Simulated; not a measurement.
A run of the program:

File input.yaml:

```yaml
crystal:
  lattice:
    - [0.0, 2.25207231, 2.25207231]
    - [2.25207231, 0.0, 2.25207231]
    - [2.25207231, 2.25207231, 0.0]
  atoms:
    - { symbol: Mn, position: [0.0, 0.0, 0.0], spin: 4.0 }
    - { symbol: Rh, position: [0.75, 0.75, 0.75], spin: 0.6 }
hamiltonian:
  xc: pbe
  pseudopotentials: { kind: paw }
magnetization:
  spin_polarized: true
kpoints:
  mp_grid: { grid: [10, 10, 10] }
scf:
  occupations: { method: fermi_dirac, width: 0.05 }
output:
  forces: true
  stress: true
  eigenvalues: true
```

Potentials or basis: built-in PAW.

Launch:

```bash
$ dft run input.yaml --threads 2 --pin off --max-ram 5632MiB --backend cpu --events-out ev --progress --plain --runs-dir out
```

Hardware: 2 threads of Intel(R) Xeon(R) Platinum 8259CL CPU @ 2.50GHz (Skylake/Cascade Lake), on a shared host.

**Question.** How long does it take, and how much memory?

**Answer.** Wall time 7.7 s on 2 threads of Intel(R) Xeon(R) Platinum 8259CL CPU @ 2.50GHz (Skylake/Cascade Lake), on a shared host, peak memory 0.41 GiB. Counts: scf iterations 14, plane waves 459, k points 47, bands 23.
